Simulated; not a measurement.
**Two states of CaCrF$_{6}$**

```
CELL_PARAMETERS angstrom
3.40489 2.04492 2.17933
-3.37090 2.03408 2.13624
0.00761 -3.94408 2.03676
ATOMIC_POSITIONS crystal
Ca 0.47221 0.51879 0.51819
F 0.25031 0.88182 0.27840
F 0.27209 0.26998 0.90985
F 0.87673 0.28537 0.28751
F 0.71452 0.11996 0.70067
F 0.11720 0.72556 0.67623
F 0.71932 0.74714 0.11056
Cr 0.99640 0.97496 0.96903
```

Level: r2SCAN, with U_eff = 1.24 eV on Cr d (all-electron-ortho-atomic projectors); 500 eV; 4×4×4 (shifted by 0.5, 0, 0 steps) mesh; fermi-dirac occupations (width 0.1 eV); the program, fixed geometry.

State A: Cr8 up (collinear spin). State B: no moments (no spin polarisation).

Question: Compare the two self-consistent states.

Answer: State A is lower by 210.8 meV an atom at zero smearing; in free energy at this smearing B lies +203.8 meV an atom from A.

```csv
state,free energy (meV/atom),largest moment in a small sphere (μB),net moment (μB/cell),gap on mesh (eV),pressure (GPa),largest force (eV/Å)
A,0.0,1.60,2.00,0.71,8.7,4.66
B,203.8,0.00,0.00,0.33,7.4,3.91
```

Origin: a cell with some sites substituted, so it need not be a known compound. Caveats: an odd or shifted mesh can miss the band edges, so this level's true gap may be smaller; atoms or cell far from equilibrium.

Of two timed runs behind this (inputs of 8 atoms), the shorter needed 63 s of wall time and the longer 3.5 min, on one thread (processor not recorded). The program was a development build.
